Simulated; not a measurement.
All numbers below come from an electronic-structure code, DFT PBE, scalar-relativistic, plane waves, PAW. Settings: cutoff 420 eV, Γ-centred meshes spaced at most about 0.3 Å⁻¹, and about 0.25 Å⁻¹ or finer for metals (2π included), Gaussian smearing. Spin is collinear in cells that carry moments; the others ran without spin or lost their moments.

These are static total energies at zero pressure.

Task: Which of these relaxed structures of C4N is the lowest in energy?
1.
(parallel moments up to 0.9 μB)
```
C N
1.0
     2.44051    0.00000    0.00000
    -1.22025    2.11354    0.00000
     0.00000    0.00000   11.47558
C N
4 1
Direct
  0.33333 0.66667 0.68573
  0.33333 0.66667 0.31427
  0.66667 0.33333 0.31427
  0.66667 0.33333 0.68573
  0.00000 0.00000 0.00000
```

2.
(no moments)
```
C N
1.0
     2.46430   -3.84170    0.00000
     2.46430    3.84170    0.00000
    -0.33077    0.00000    3.58686
C N
4 1
Direct
  0.12376 0.12376 0.54134
  0.87625 0.87625 0.45866
  0.59391 0.59391 0.34871
  0.40609 0.40609 0.65129
  0.50000 0.50000 0.00000
```

Result: 2. The other, cell 1, lies 158 meV/atom higher. Forms: cell 2 C2/m; cell 1 P6/mmm. Counting C atoms around N (those within 1.25 times the shortest such distance or 1.15 times the sum of covalent radii; a plus sign parts nearer from farther groups; the shortest distance is added where it is long for a bond): cell 2 has N 2; cell 1 has N 12+12 from 3.9 Å. Cell 2 holds C–C chains (shortest 1.23 Å); cell 1 holds C–C nets (shortest 1.41 Å). Both come from invented guesses. Even the lowest of the cells shown lies +0.87 eV/atom against the elements.

Weakly bound directions are ill-defined at this level, which has no dispersion term (C2/m, P6/mmm), and this can change margins and order among such cells. In C2/m an odd number of electrons in the primitive cell allows no gap without spin; a larger cell or a magnetic state could open one. Another magnetic order may lie lower. Cells relaxed within their symmetry can be saddle points. Some candidate types were left out of the draw beforehand, so a known form may be missing.
